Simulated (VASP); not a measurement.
# SrTiO3 (Pm-3m) in VASP: a series of runs, part 2 of 2

VASP 6.6.1.

### Step 3. Electrostatic potential, r2SCAN+rVV10

This run uses another cell than the first one, of 11.89 Å³/atom, 1.002 times its volume.

The input, INCAR:

```
PREC = Accurate ; ENCUT = 520
EDIFF = 1E-6 ; ISMEAR = 0
SIGMA = 0.02 ; LREAL = False
LASPH = True ; NELM = 100
ALGO = Normal ; ISIF = 2
LWAVE = False ; LCHARG = True
METAGGA = R2SCAN ; LMIXTAU = True
LUSE_VDW = True ; IVDW_NL = 2
BPARAM = 11.95 ; CPARAM = 0.0093
LVHAR = True
```

The input, KPOINTS:

```
regular mesh
0
Gamma
  8 8 8
```

The input, POSCAR:

```
SrTiO3                                  
1.0
    3.9029101995      0.0000000000      0.0000000000
   -0.0000000000      3.9029101995      0.0000000000
    0.0000000000      0.0000000000      3.9029101995
  Sr              Ti              O             
     1     1     3
Direct
     0.0000000000000000    0.0000000000000000    0.0000000000000000
     0.5000000000000000    0.5000000000000000    0.5000000000000000
     0.5000000000000000    0.5000000000000000    0.0000000000000000
     0.0000000000000000    0.5000000000000000    0.5000000000000000
     0.5000000000000000    0.0000000000000000    0.5000000000000000
```

Potentials or basis: VASP PAW PBE potentials, release 64 (Sr_sv, Ti_sv, O).

Started as:

```
> cat potpaw_PBE.64/Sr_sv/POTCAR potpaw_PBE.64/Ti_sv/POTCAR potpaw_PBE.64/O/POTCAR > POTCAR
> mpirun -np 1 vasp_std > vasp.out
```

OUTCAR:

```text
PREC = Accurate
   ENCUT = 520
   EDIFF = 1E-6
   ISMEAR = 0
   LREAL = False
   LASPH = True
   NELM = 100
   ISIF = 2
   METAGGA = R2SCAN
   IVDW_NL = 2
   BPARAM = 11.95

 ion  position               nearest neighbor table
   1  0.000  0.000  0.000-   3 2.76   4 2.76   5 2.76   4 2.76   5 2.76   3 2.76   4 2.76   4 2.76
                             3 2.76   5 2.76   5 2.76   3 2.76   2 3.38   2 3.38   2 3.38   2 3.38
   2  0.500  0.500  0.500-   3 1.95   4 1.95   5 1.95   3 1.95   5 1.95   4 1.95   1 3.38   1 3.38
                             1 3.38   1 3.38   1 3.38   1 3.38   1 3.38   1 3.38
   3  0.500  0.500  0.000-   2 1.95   2 1.95   1 2.76   1 2.76   1 2.76   1 2.76
   4  0.000  0.500  0.500-   2 1.95   2 1.95   1 2.76   1 2.76   1 2.76   1 2.76
   5  0.500  0.000  0.500-   2 1.95   2 1.95   1 2.76   1 2.76   1 2.76   1 2.76

  LATTYP: Found a simple cubic cell.
 ALAT       =     3.9029101995

  Lattice vectors:

 A1 = (   3.9029101995,   0.0000000000,   0.0000000000)
 A2 = (   0.0000000000,   3.9029101995,   0.0000000000)
 A3 = (   0.0000000000,   0.0000000000,   3.9029101995)

Analysis of symmetry for initial positions (statically):
=====================================================================
 Subroutine PRICEL returns:
 Original cell was already a primitive cell.

 Routine SETGRP: Setting up the symmetry group for a
 simple cubic supercell.

 Subroutine GETGRP returns: Found 48 space group operations
 (whereof 48 operations were pure point group operations)
 out of a pool of 48 trial point group operations.

The static configuration has the point symmetry O_h .

Analysis of symmetry for dynamics (positions and initial velocities):
=====================================================================
 Subroutine PRICEL returns:
 Original cell was already a primitive cell.

 Routine SETGRP: Setting up the symmetry group for a
 simple cubic supercell.

 Subroutine GETGRP returns: Found 48 space group operations
 (whereof 48 operations were pure point group operations)
 out of a pool of 48 trial point group operations.

The dynamic configuration has the point symmetry O_h .

 Subroutine INISYM returns: Found 48 space group operations
 (whereof 48 operations are pure point group operations),
 and found     1 'primitive' translations

----------------------------------------------------------------------------------------

                                     Primitive cell

  volume of cell :      59.4519

  direct lattice vectors                    reciprocal lattice vectors
     3.902910199  0.000000000  0.000000000     0.256219064  0.000000000  0.000000000
     0.000000000  3.902910199  0.000000000     0.000000000  0.256219064  0.000000000
     0.000000000  0.000000000  3.902910199     0.000000000  0.000000000  0.256219064

  length of vectors
     3.902910199  3.902910199  3.902910199     0.256219064  0.256219064  0.256219064

  position of ions in fractional coordinates (direct lattice)
     0.000000000  0.000000000  0.000000000
     0.500000000  0.500000000  0.500000000
     0.500000000  0.500000000  0.000000000
     0.000000000  0.500000000  0.500000000
[... 28 lines left out ...]
  Shift w.r.t. Gamma in fractional coordinates (k-lattice)
     0.000000000  0.000000000  0.000000000

 Subroutine IBZKPT returns following result:
 ===========================================

 Found     35 irreducible k-points:

 Following reciprocal coordinates:
            Coordinates               Weight
  0.000000  0.000000  0.000000      1.000000
  0.125000  0.000000  0.000000      6.000000
  0.250000  0.000000  0.000000      6.000000
  0.375000  0.000000  0.000000      6.000000
  0.500000  0.000000  0.000000      3.000000
  0.125000  0.125000  0.000000     12.000000
[... 16 lines left out ...]
  0.375000  0.375000  0.125000     24.000000
  0.500000  0.375000  0.125000     24.000000
 [... further k-points ...]
   k-points           NKPTS =     35   k-points in BZ     NKDIM =     35   number of bands    NBANDS=     24
   number of dos      NEDOS =    301   number of ions     NIONS =      5
   total plane-waves  NPLWV =  27000
   dimension x,y,z NGX =    30 NGY =   30 NGZ =   30
   dimension x,y,z NGXF=    60 NGYF=   60 NGZF=   60
   ions per type =               1   1   3
   NGX,Y,Z   is equivalent  to a cutoff of  12.78, 12.78, 12.78 a.u.
   NGXF,Y,Z  is equivalent  to a cutoff of  25.56, 25.56, 25.56 a.u.
 SYSTEM =  unknown system
   PREC   = accura    normal or accurate (medium, high low for compatibility)
   ISTART =      0    job   : 0-new  1-cont  2-samecut
   ICHARG =      2    charge: 1-file 2-atom 10-const
   ISPIN  =      1    spin polarized calculation?
   LNONCOLLINEAR =      F non collinear calculations
   LSORBIT =      F    spin-orbit coupling
   LASPH  =      T    aspherical Exc in radial PAW
   ENCUT  =  520.0 eV  38.22 Ry    6.18 a.u.   7.26  7.26  7.26*2*pi/ulx,y,z
   NELM   =    100;   NELMIN=  2; NELMDL= -5     # of ELM steps
   EDIFF  = 0.1E-05   stopping-criterion for ELM
   LREAL  =      F    real-space projection
   EDIFFG = 0.1E-04   stopping-criterion for IOM
   NSW    =      0    number of steps for IOM
   IBRION =     -1    ionic relax: 0-MD 1-quasi-New 2-CG
   NFREE  =      0    steps in history (QN), initial steepest desc. (CG)
   ISIF   =      2    stress and relaxation
   ISYM   =      2    0-nonsym 1-usesym 2-fastsym
   POTIM  = 0.5000    time-step for ionic-motion
   TEBEG  =    0.0;   TEEND  =   0.0 temperature during run
   PSTRESS=    0.0 pullay stress
   NELECT =      40.0000    total number of electrons
   NUPDOWN=      -1.0000    fix difference up-down
   EMIN   =  10.00;   EMAX   =-10.00  energy-range for DOS
   EFERMI =   0.00;   METHOD = LEGACY
   ISMEAR =     0;   SIGMA  =   0.02  broadening in eV -4-tet -1-fermi 0-gaus
   EFERMI_NEDOS =   21; number of points for ismear=-14 and -15
   IALGO  =     38    algorithm
   IMIX   =      4    mixing-type and parameters
     AMIX     =   0.40;   BMIX     =  1.00
     AMIX_MAG =   1.60;   BMIX_MAG =  1.00
  volume/ion in A,a.u.               =      11.89        80.24
  Fermi-wavevector in a.u.,A,eV,Ry     =   1.434519  2.710848 27.998673  2.057844
  Thomas-Fermi vector in A             =   2.553918
   LORBIT       =      0    0 simple, 1 ext, 2 COOP (PROOUT), +10 PAW based schemes
   METAGGA = R2SCAN    functional components
   LHFCALC =     F    Hartree Fock is set to
   AEXX    =    0.0000 exact exchange contribution
   IVDW_NL    =     2    kernel type
   BPARAM     =11.9500
   IVDW    =     0    specifies the selected vdW correction
   LEPSILON=     F    determine dielectric tensor
   LRPA    =     F    only Hartree local field effects (RPA)
 non-spin polarized calculation
 Gauss-broadening in eV      SIGMA  =   0.02
  energy-cutoff  :      520.00
  volume of cell :       59.45
 maximum number of plane-waves:      1628
 NGX is ok and might be reduce to    30
   NGX = 15   NGY = 15   NGZ = 15

 number of electron      40.0000006 magnetization

 Free energy of the ion-electron system (eV)
  ---------------------------------------------------
  ext. energy  EPLUGINS =         0.00000000
  ---------------------------------------------------
  free energy    TOTEN  =       -62.37323271 eV

  energy without entropy =      -62.37323271  energy(sigma->0) =      -62.37323271

 E-fermi :   4.0352     XC(G=0): -11.9979

 val. band max:        3.8491645896   @ k =   0.5000   0.5000   0.5000
 cond. band min:       6.1228350919   @ k =   0.0000   0.0000   0.0000
 fundamental gap:      2.2736705023
 Fermi energy:         4.0351787979

 k-point     1 :       0.0000    0.0000    0.0000
  band No.  band energies     occupation
      1     -54.8007      2.00000
      2     -30.0020      2.00000
      3     -30.0020      2.00000
      4     -30.0020      2.00000
      5     -29.9778      2.00000
      6     -14.5779      2.00000
[... 637 lines left out ...]
     23       8.4366      0.00000
     24       9.9993      0.00000

 [... further k-points ...]
[... 5 lines left out ...]
  --------------------------------------------------------------------------------------
  -------------------------------------------------------------------------------------
  Total        0.0598319      0.0598319      0.0598319      0.0000000      0.0000000     -0.0000000
  in kB        1.6124192      1.6124192      1.6124192      0.0000000      0.0000000     -0.0000000
  external PRESSURE =       1.6124192 kB  Pullay stress =       0.0000000 kB

 VOLUME and BASIS-vectors are now :
 -----------------------------------------------------------------------------
  energy-cutoff  :      520.00
  volume of cell :       59.45
      direct lattice vectors                 reciprocal lattice vectors
     3.902910199  0.000000000  0.000000000     0.256219064  0.000000000  0.000000000
     0.000000000  3.902910199  0.000000000     0.000000000  0.256219064  0.000000000
     0.000000000  0.000000000  3.902910199     0.000000000  0.000000000  0.256219064

 POSITION                                       TOTAL-FORCE (eV/Angst)
 -----------------------------------------------------------------------------------
      0.00000      0.00000      0.00000         0.000000      0.000000      0.000000
      1.95146      1.95146      1.95146         0.000000      0.000000      0.000000
      1.95146      1.95146      0.00000         0.000000      0.000000      0.000000
      0.00000      1.95146      1.95146         0.000000      0.000000      0.000000
      1.95146      0.00000      1.95146         0.000000      0.000000      0.000000
 -----------------------------------------------------------------------------------
    total drift:                                0.000000      0.000000     -0.000000

  FREE ENERGIE OF THE ION-ELECTRON SYSTEM (eV)
  ---------------------------------------------------
  free  energy   TOTEN  =       -62.3732327097 eV

  energy  without entropy=      -62.3732327097  energy(sigma->0) =      -62.37323271
```

Wall time 2.6 min (1 thread of Intel Xeon Platinum 8559C (Emerald Rapids), shared host); peak memory 0.31 GiB.

What came out:

| Property | Result |
| --- | --- |
| Free energy | -62.3732 eV |
| Pressure | 0.2 GPa |
| Band gap on the k mesh | 2.27 eV, indirect (least direct gap 2.66 eV) |

Caveat: the PAW data sets were made with another functional, which shifts forces and pressure a little. r2SCAN opens gaps a little over a GGA but as a rule still falls short of measured ones.
